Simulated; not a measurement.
# SrMnO3: two electronic states of one cell

An SCF can end in more than one state. Here SrMnO3, a structure type of another compound, with these elements put in, is run from each state found earlier: which lies lowest, and what else changes?

Method: DFT, r2SCAN, plane waves, PAW.

### 1 The cell

It takes space group R3m (No. 160, trigonal). The conventional cell has a = 5.455 Å, b = 5.455 Å, c = 6.709 Å, α = 90.00°, β = 90.00°, γ = 120.00°. Around Sr (site symmetry 3m) lie 12 O at 2.67 to 2.80 Å. Around Mn (site symmetry 3m) lie 6 O at 1.81 to 2.06 Å. O (site symmetry m) has 2 Mn at 1.81 to 2.06 Å as nearest neighbours.

As a file:

```cif
data_structure
_symmetry_space_group_name_H-M 'P 1'
_symmetry_Int_Tables_number 1
_cell_length_a 5.4704
_cell_length_b 3.8628
_cell_length_c 5.4552
_cell_angle_alpha 90.000
_cell_angle_beta 90.000
_cell_angle_gamma 89.774
_cell_volume 115.27
loop_
_atom_site_label
_atom_site_type_symbol
_atom_site_fract_x
_atom_site_fract_y
_atom_site_fract_z
_atom_site_occupancy
Sr1 Sr 0.00000 0.00000 0.00000 1
Sr2 Sr 0.50000 0.00000 0.50000 1
Mn1 Mn 0.48800 0.48800 0.00000 1
Mn2 Mn 0.98800 0.48800 0.50000 1
O1 O 0.26555 0.51160 0.24605 1
O2 O 0.76555 0.51160 0.74605 1
O3 O 0.26555 0.51160 0.75395 1
O4 O 0.76555 0.51160 0.25395 1
O5 O 0.01160 0.01950 0.50000 1
O6 O 0.51160 0.01950 0.00000 1
```

The states: A, Mn3 up, Mn4 up (collinear spin); B, Mn3 up, Mn4 down (collinear spin). Each run reads its own saved solution as saved_state.

### 2 State A: the run

input.yaml reads:

```yaml
crystal:
  lattice:
    - [3.87357209, 0.01075796, 3.8627564]
    - [0.01078682, 3.86276636, 0.0]
    - [3.85199844, -0.01075796, -3.8627564]
  atoms:
    - { symbol: Sr, position: [0.0, 0.0, 0.0] }
    - { symbol: Sr, position: [0.5, 0.0, 0.5] }
    - { symbol: Mn, position: [0.488, 0.488, 0.0], spin: 4.5 }
    - { symbol: Mn, position: [0.988, 0.488, 0.5], spin: 4.5 }
    - { symbol: O, position: [0.26555, 0.5116, 0.24605] }
    - { symbol: O, position: [0.76555, 0.5116, 0.74605] }
    - { symbol: O, position: [0.26555, 0.5116, 0.75395] }
    - { symbol: O, position: [0.76555, 0.5116, 0.25395] }
    - { symbol: O, position: [0.0116, 0.0195, 0.5] }
    - { symbol: O, position: [0.5116, 0.0195, 0.0] }
kpoints:
  mp_grid: { grid: [4, 5, 4], shift: [0, 0, 0] }
magnetization:
  spin_polarized: true
scf:
  occupations: { method: fermi_dirac, width: 0.0375 }
  lower_state_search: "off"
  max_iter: 200
hamiltonian:
  pseudopotentials: { kind: paw }
  xc: r2scan
basis:
  ecutwfc: 500
  fft_grid_basis: typed
output:
  forces: true
  stress: true
  eigenvalues: true
  bader: true
  populations: true
  elf: true
  write_potential: true
  volumetric_format: npy
  dos:
    e_range: [-12, 8]
    de: 0.05
    projected: { site_lists: { Mn: [Mn], O: [O], Sr: [Sr] } }
checkpoint:
  read: saved_state
```

The program printed (excerpt; [...] marks lines left out):

```text
Warning: crystal.lattice misses the space group found at crystal.symmetry.tolerance 1.0e-5 in a digit that the deck types, which is why this is a warning: making the lattice exact moves one of its numbers by a whole unit of that number's last typed decimal, or more. The operation that it [...]
Warning: RAYON_NUM_THREADS=2 ignored (pool sized by the plan → 2); use --threads N
[...]
Pseudopotentials: kind: paw
Pseudopotential: Sr, paw, valence charge 10, recommended cutoff 500 eV (meta_gga), Sr.paw
Pseudopotential: Mn, paw, valence charge 15, recommended cutoff 500 eV (meta_gga), Mn.paw
Pseudopotential: O, paw, valence charge 6, recommended cutoff 500 eV (meta_gga), O.paw
Functional definition: r2SCAN
[...]
Crystal: 10 atoms, lattice volume = 115.273 Å³
Basis set: ecut = 500 eV, 2901 PW (Γ), exchange–correlation on 160×120×160 points (64 copies of the dense FFT grid, shifted against one another)
Bands: 58, of which v1, the nominal top of the filled ones, is band 43 counted from 1 (42 counted from 0)
Symmetry: 4 space group operations
Space group: R3m (ITA 160), of the structure as read, at distance tolerance 4.9e-5 Å
Magnetic group: BNS 160.65 (UNI 1295), of the structure as read, at distance tolerance 4.9e-5 Å
k-points: 33 of 80 (time reversal used)
[...]
Starting moments: Σ|m| = 9 μB on 2 of 10 sites; this step starts from the density that it was given
[...]
--- Forces (eV/Å), atoms counted from 1 ---
  atom   1  Sr    -0.01332249    -0.01221970    -0.01325136
  atom   2  Sr    -0.01332249    -0.01221970    -0.01325136
  atom   3  Mn     0.03592534     0.00406887     0.03581397
  atom   4  Mn     0.03592534     0.00406887     0.03581397
  atom   5  O      0.08411078     0.08606473    -0.19151076
  atom   6  O      0.08411078     0.08606473    -0.19151076
  atom   7  O     -0.19103471     0.08683312     0.08440308
  atom   8  O     -0.19103471     0.08683312     0.08440308
[...]
--- Stress (GPa, compression-positive) ---
       -4.585267       0.501989       0.479007
        0.501974      -4.603105       0.499285
        0.479007       0.499299      -4.590731
  P = ⅓ Tr σ = -4.5930 GPa (-45.930 kbar)
--- Band table (eV; the first three rows and the last of 66) ---
[...]
--- Löwdin populations: 10 sites ---
  site symbol       q [e]    m [muB]
     0     Sr      8.2699     0.0111
     1     Sr      8.2699     0.0111
     2     Mn     13.6062     2.6932
     3     Mn     13.6062     2.6932
     4      O      6.9296     0.0881
     5      O      6.9296     0.0881
     6      O      6.9296     0.0881
     7      O      6.9296     0.0881
     8      O      6.9307     0.0915
     9      O      6.9307     0.0915
  spilling = 0.007769 (of n_electrons = 86.000000)
--- Bader charges: 10 sites ---
  site symbol  charge [e]  shift [e]    m [muB]
     0     Sr      1.6343     0.0000     0.0122
     1     Sr      1.6343     0.0000     0.0122
     2     Mn      1.9572     0.0091     2.7359
     3     Mn      1.9572     0.0091     2.7359
     4      O     -1.1967     0.0030     0.0830
     5      O     -1.1967     0.0030     0.0830
     6      O     -1.1967     0.0030     0.0830
     7      O     -1.1967     0.0030     0.0830
     8      O     -1.1981     0.0030     0.0859
     9      O     -1.1981     0.0030     0.0859
  estimated error of the sums over rays = 4.5e-4 e
```

It took 1.9 min on 2 threads of an Arm CPU, shared host; peak memory 0.78 GiB.

### 3 What state A looks like

States per cell by energy window, from dos.tsv and pdos.tsv (tetrahedra; eV from the Fermi level):

```csv
from,to,total,up,down,Mn d,O p
-7.0,-6.0,0.24,0.20,0.04,0.03,0.18
-6.0,-5.0,6.21,4.46,1.75,2.12,3.71
-5.0,-4.0,9.96,5.49,4.46,3.33,6.24
-4.0,-3.0,5.24,1.85,3.39,1.26,3.75
-3.0,-2.0,4.39,2.01,2.38,0.53,3.62
-2.0,-1.0,9.59,5.04,4.56,1.15,8.08
-1.0,0.0,6.35,4.95,1.42,1.52,4.68
0.0,1.0,0.52,0.52,0.00,0.31,0.17
1.0,2.0,2.03,1.19,0.84,1.39,0.51
2.0,3.0,6.44,1.02,5.42,4.76,1.39
3.0,4.0,3.00,1.11,1.89,1.83,1.02
```

On the mesh the valence top lies at -0.30 eV and the conduction bottom at 0.30 eV on this scale.

Gathered by element (positive charge: electrons given up): Löwdin charges also hold the electrons that the projection spills.

```csv
element,atoms,Bader charge (e),Bader volume (Å³),Löwdin charge (e),"Bader moment, size (μB)"
Sr,2,+1.63,15.2,+1.73,0.01
Mn,2,+1.96,6.8,+1.39,2.74
O,6,-1.20,11.9,-0.93,0.08 to 0.09
```

The Löwdin projection spills 0.8 % of the electrons and depends on the orbitals chosen; where it disagrees with Bader's partition, neither is an observable.

The main site moments: Mn3 up, Mn4 up.

### 4 State B: the run

input.yaml reads:

```yaml
crystal:
  lattice:
    - [3.87357209, 0.01075796, 3.8627564]
    - [0.01078682, 3.86276636, 0.0]
    - [3.85199844, -0.01075796, -3.8627564]
  atoms:
    - { symbol: Sr, position: [0.0, 0.0, 0.0], spin: 0.0 }
    - { symbol: Sr, position: [0.5, 0.0, 0.5], spin: 0.0 }
    - { symbol: Mn, position: [0.488, 0.488, 0.0], spin: 4.5 }
    - { symbol: Mn, position: [0.988, 0.488, 0.5], spin: -4.5 }
    - { symbol: O, position: [0.26555, 0.5116, 0.24605], spin: 0.0 }
    - { symbol: O, position: [0.76555, 0.5116, 0.74605], spin: 0.0 }
    - { symbol: O, position: [0.26555, 0.5116, 0.75395], spin: 0.0 }
    - { symbol: O, position: [0.76555, 0.5116, 0.25395], spin: 0.0 }
    - { symbol: O, position: [0.0116, 0.0195, 0.5], spin: 0.0 }
    - { symbol: O, position: [0.5116, 0.0195, 0.0], spin: 0.0 }
kpoints:
  mp_grid: { grid: [4, 5, 4], shift: [0, 0, 0] }
  band_path:
    path:
      - [0.0, 0.0, 0.0]
      - [-1.0, -0.5, 0.0]
      - [-1.0, -0.5, -0.00555404]
      - [-0.00277673, -0.49722256, -0.9972233]
      - [-0.50000015, -2.1e-07, -0.50000016]
      - [0.0, 0.0, 0.0]
      - [0.0, 0.0, -0.9972233]
      - [-0.50138836, -0.49861128, -0.50138867]
      - [-0.49999985, -0.49999979, -0.50000016]
      - [0.0, 0.0, 0.0]
    npoints: 6
magnetization:
  spin_polarized: true
scf:
  occupations: { method: fermi_dirac, width: 0.0375 }
  lower_state_search: "off"
  max_iter: 200
hamiltonian:
  pseudopotentials: { kind: paw }
  xc: r2scan
basis:
  ecutwfc: 500
  fft_grid_basis: typed
output:
  forces: true
  stress: true
  eigenvalues: true
  bader: true
  populations: true
  elf: true
  write_potential: true
  volumetric_format: npy
  dos:
    e_range: [-12, 8]
    de: 0.05
    projected: { site_lists: { Mn: [Mn], O: [O], Sr: [Sr] } }
checkpoint:
  read: saved_state
```

The program printed (excerpt; [...] marks lines left out):

```text
Warning: crystal.lattice misses the space group found at crystal.symmetry.tolerance 1.0e-5 in a digit that the deck types, which is why this is a warning: making the lattice exact moves one of its numbers by a whole unit of that number's last typed decimal, or more. The operation that it [...]
Warning: RAYON_NUM_THREADS=2 ignored (pool sized by the plan → 2); use --threads N
[...]
[... 5 set-up lines as earlier in the session ...]
[...]
Crystal: 10 atoms, lattice volume = 115.273 Å³
Basis set: ecut = 500 eV, 2901 PW (Γ), exchange–correlation on 160×120×160 points (64 copies of the dense FFT grid, shifted against one another)
Bands: 58, of which v1, the nominal top of the filled ones, is band 43 counted from 1 (42 counted from 0)
Symmetry: 2 space group operations
[...]
        0.595170       0.521984      -5.686454
  P = ⅓ Tr σ = -5.3216 GPa (-53.216 kbar)
--- Band table (eV; the first three rows and the last of 66) ---
[...]
--- Löwdin populations: 10 sites ---
  site symbol       q [e]    m [muB]
     0     Sr      8.2686    -0.0008
     1     Sr      8.2686     0.0008
     2     Mn     13.6138     2.6176
     3     Mn     13.6138    -2.6176
     4      O      6.9253     0.0711
     5      O      6.9253    -0.0711
     6      O      6.9253     0.0711
     7      O      6.9253    -0.0711
     8      O      6.9334    -0.0999
     9      O      6.9334     0.0999
  spilling = 0.007758 (of n_electrons = 86.000000)
--- Bader charges: 10 sites ---
  site symbol  charge [e]  shift [e]    m [muB]
     0     Sr      1.6349     0.0000    -0.0014
     1     Sr      1.6349     0.0000     0.0014
     2     Mn      1.9596     0.0091     2.6643
     3     Mn      1.9596     0.0091    -2.6643
     4      O     -1.1963     0.0030     0.0590
     5      O     -1.1963     0.0030    -0.0590
     6      O     -1.1963     0.0030     0.0590
     7      O     -1.1963     0.0030    -0.0590
     8      O     -1.2019     0.0030    -0.0875
     9      O     -1.2019     0.0030     0.0875
  estimated error of the sums over rays = 4.8e-4 e
```

It took 2.7 min on 2 threads of an Arm CPU, shared host; peak memory 0.99 GiB.

### 5 State B: levels and charges

Counts of states in windows (eV from the Fermi level; tetrahedra), total and projected:

```csv
from,to,total,up,down,Mn d,O p
-7.0,-6.0,0.48,0.24,0.24,0.05,0.37
-6.0,-5.0,7.81,3.91,3.91,2.89,4.52
-5.0,-4.0,8.99,4.49,4.49,2.79,5.85
-4.0,-3.0,4.77,2.39,2.39,1.01,3.53
-3.0,-2.0,4.54,2.27,2.27,0.68,3.62
-2.0,-1.0,9.62,4.81,4.81,1.26,7.98
-1.0,0.0,5.78,2.90,2.90,1.25,4.39
0.0,1.0,0.40,0.20,0.20,0.27,0.09
1.0,2.0,2.66,1.33,1.33,1.76,0.70
2.0,3.0,6.86,3.44,3.44,5.09,1.53
3.0,4.0,1.82,0.91,0.91,1.08,0.61
```

On the mesh the valence top lies at -0.49 eV and the conduction bottom at 0.47 eV on this scale.

By element, from the tables in the log (a charge is positive for electrons lost): Löwdin charges also hold the electrons that the projection spills.

```csv
element,atoms,Bader charge (e),Bader volume (Å³),Löwdin charge (e),"Bader moment, size (μB)"
Sr,2,+1.63,15.2,+1.73,0.00
Mn,2,+1.96,6.8,+1.39,2.66
O,6,-1.20,11.9,-0.93 to -0.92,0.06 to 0.09
```

Löwdin charges rest on a small set of atomic orbitals that misses 0.8 % of the electrons, so they need not add up to the cell's charge and can differ from Bader's even in sign.

The main site moments: Mn3 up, Mn4 down.

### 6 Comparison

```csv
state,free energy (meV/atom),largest site moment (μB),size of the net moment (μB/cell),gap (eV),pressure (GPa),largest force (eV/Å),SCF cycles
A,2.8,2.41,6.00,0.59,-4.6,0.23,10
B,0.0,2.34,0.00,0.95,-5.3,0.49,10
```

**Reading.** State B lies lowest, 2.8 meV per atom under state A. Gaps that take in a band path and gaps read on the mesh alone aren't sampled alike. At the same volume their pressures differ by 0.7 GPa. Every run converged, so convergence alone does not show that a state is the lowest.
